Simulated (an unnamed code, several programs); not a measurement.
An ordered 4-atom cell of InBAs₂ on the zincblende lattice (R3m), relaxed with PBE in the unnamed code (plane waves, PAW): the symmetry is R3m (No. 160, trigonal); conventional cell a = 3.865 Å, c = 19.751 Å, 21.29 Å³ an atom. B is surrounded by 4 As at 2.06–2.32 Å; In is surrounded by 4 As at 2.56–2.65 Å; As is surrounded by 3 B at 2.32 Å and 1 In at 2.65 Å; As is surrounded by 1 B at 2.06 Å and 3 In at 2.56 Å. The cell was then scaled with its shape and fractional coordinates held, which makes it stiffer than a relaxed compression. Simulation only: spin-unpolarised, and no claim that this is the phase found in nature.

```tsv
V (Å³/atom)	E (meV/atom)
20.010	20.28
21.287	0.00
21.926	3.82
22.564	15.02
```

Q: Pass a cubic E = c₀ + c₁u + c₂u² + c₃u³, with u = V − 21.447 Å³, through these points.

A: c₀ = 0.18, c₁ = +2.830, c₂ = 10.383, c₃ = -0.9174 (meV and Å³).

Q: Where is the minimum, and what bulk modulus follows?

A: dE/du = 0 at u = -0.134, so V₀ = 21.31 Å³. B = V₀ d²E/dV² = 21.31 × (2c₂ + 6c₃u) = 21.31 × 21.503 = 458 meV/Å³, and 1 meV/Å³ is 0.16022 GPa: 73 GPa. A third-order Birch-Murnaghan fit to all five points gives 21.31 Å³ and 73 GPa.

Q: Predict the energy and the pressure at the withheld volume, 20.648 Å³.

A: With u = -0.799: E ≈ 5.02 meV and P = −dE/dV ≈ +2.49 GPa. The run gives 4.95 meV and, from its stress, +2.47 GPa.

Run times: 5 of the runs behind this (PBE single point; inputs of 4 atoms) needed 3.7 to 3.9 s of wall time each (median 3.8 s), on 2 threads of Arm Neoverse V1. Launch command: `dft run input.yaml --threads 2 --pin off --max-ram 2764MiB --backend cpu --events-out ev --progress --plain --runs-dir out`. The hosts were shared, so the times are rough. The unnamed code was a development build.
